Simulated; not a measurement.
Ag3Sb: from a trial structure to a relaxed crystal

All numbers below come from DFT PBE, scalar-relativistic, plane waves, PAW. Cutoff 420 eV, Γ-centred k mesh, Gaussian smearing, no spin polarisation in the final step.

The start puts Ag3Sb on the Cu3Au (L1_2) structure type (Pm-3m, No. 221), with Sb in place of Au, Ag in place of Cu, at a guessed volume.

```xyz
4
Lattice="4.3341 0.0000 0.0000 0.0000 4.3341 0.0000 0.0000 0.0000 4.3341" Properties=species:S:1:pos:R:3 pbc="T T T"
Ag    0.0000    2.1671    2.1671
Ag    2.1671    0.0000    2.1671
Ag    2.1671    2.1671    0.0000
Sb    0.0000    0.0000    0.0000
```

Cell and atoms relax at zero pressure; the relaxation can't lower the symmetry of the start.

Formation energies are uncorrected and refer to the elements' standard structures at the same level.

**Question.** Which crystal results?

**Answer.** It keeps Pm-3m (No. 221). The result has the Cu3Au (L1_2) structure. Conventional cell: a = 4.292 Å. Ag has 4 Sb at 3.04 Å and 8 Ag at 3.04 Å; around Sb lie 12 Ag at 3.04 Å.

```
Ag Sb
1.0
     4.29250    0.00000    0.00000
     0.00000    4.29250    0.00000
     0.00000    0.00000    4.29250
Ag Sb
3 1
Direct
  0.00000 0.50000 0.50000
  0.50000 0.00000 0.50000
  0.50000 0.50000 0.00000
  0.00000 0.00000 0.00000
```

**Question.** What are its volume, energy, density and gap?

**Answer.** The volume per atom is 19.77 Å³. The density is 9.35 g/cm³. The energy over the elements is 0.03 eV/atom. The gap on the 10×10×10 mesh is 0 eV (a metal).

The final run used a 10×10×10 mesh on its 4-atom cell and 0.10 eV smearing. For metals, differences of a few meV/atom aren't resolved. Spin–orbit coupling is left out. Symmetry constrained the relaxation, so the result can be a saddle point.

Cost: 2 runs of about 0.78 core-minutes in all, on Arm Neoverse V2 (shared hosts).